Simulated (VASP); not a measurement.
VASP 6.6.1 run: YN

INCAR

```
SIGMA = 0.02
PREC = Accurate
LWAVE = .FALSE.
LASPH = .TRUE.
ISMEAR = -1
LCHARG = .FALSE.
LREAL = .FALSE.
NSW = 0
IBRION = -1
ISIF = 2
NELM = 120
ENCUT = 520
NBANDS = 15
GGA = PE
NELECT = 17
EDIFF = 1E-7
```

KPOINTS

```
KPOINTS created by Atomic Simulation Environment
0
Gamma
10 10 10
0 0 0
```

POSCAR

```
Y  N
 1.0000000000000000
    -0.0238522044000000    2.4486764196999999    2.4486764196999999
     2.4486764196999999   -0.0238522044000000    2.4486764196999999
     2.4486764196999999    2.4486764196999999   -0.0238522044000000
 Y   N
   1   1
Cartesian
  0.0000000000000000  0.0000000000000000  0.0000000000000000
  2.4367503175000000  2.4367503175000000  2.4367503175000000
```

The recommended PBE PAW datasets give the neutral cell 16 valence electrons.

Command

```
mpirun -np 1 vasp_std
```

**Question.** How does this run end, and what does it give?

**Answer.** It converged. Results: pressure 33.1 GPa.

OSZICAR

```
N       E                     dE             d eps       ncg     rms          rms(c)
DAV:   1     0.645316718973E+02    0.64532E+02   -0.87161E+03  3480   0.110E+03
DAV:   2    -0.124214381906E+02   -0.76953E+02   -0.72144E+02  4744   0.244E+02
DAV:   3    -0.155060046847E+02   -0.30846E+01   -0.30576E+01  4443   0.419E+01
DAV:   4    -0.155610173959E+02   -0.55013E-01   -0.54995E-01  4133   0.539E+00
DAV:   5    -0.155619046940E+02   -0.88730E-03   -0.88728E-03  4378   0.575E-01    0.316E+01
DAV:   6    -0.124476130453E+02    0.31143E+01   -0.10368E+01  3914   0.251E+01    0.322E+01
DAV:   7    -0.122249514943E+02    0.22266E+00   -0.62645E-01  4399   0.644E+00    0.231E+01
DAV:   8    -0.122278870659E+02   -0.29356E-02   -0.38674E-01  5080   0.442E+00    0.949E+00
DAV:   9    -0.122054727727E+02    0.22414E-01   -0.79598E-02  4768   0.208E+00    0.234E+00
DAV:  10    -0.122058633899E+02   -0.39062E-03   -0.29259E-03  3571   0.517E-01    0.103E-01
DAV:  11    -0.122058649136E+02   -0.15237E-05   -0.73321E-05  4749   0.779E-02    0.525E-02
DAV:  12    -0.122058666859E+02   -0.17724E-05   -0.90140E-06  3788   0.312E-02    0.309E-02
DAV:  13    -0.122058665491E+02    0.13684E-06   -0.25689E-07  4720   0.434E-03    0.119E-02
DAV:  14    -0.122058663479E+02    0.20121E-06   -0.28351E-07  4876   0.340E-03    0.198E-03
DAV:  15    -0.122058663593E+02   -0.11440E-07   -0.73500E-09  1838   0.661E-04
   1 F= -.12205866E+02 E0= -.12205422E+02  d E =-.889475E-03
```

The cell is charged and sits in a uniform background.

On sound settings PBE gives a gap of 0.18 eV on its mesh and a pressure of -1.6 GPa for the intended cell.

The VASP run behind this (2 atoms in its input) took 68 s on one MPI rank of Intel Xeon Platinum 8488C. The host was shared, so the time is rough.
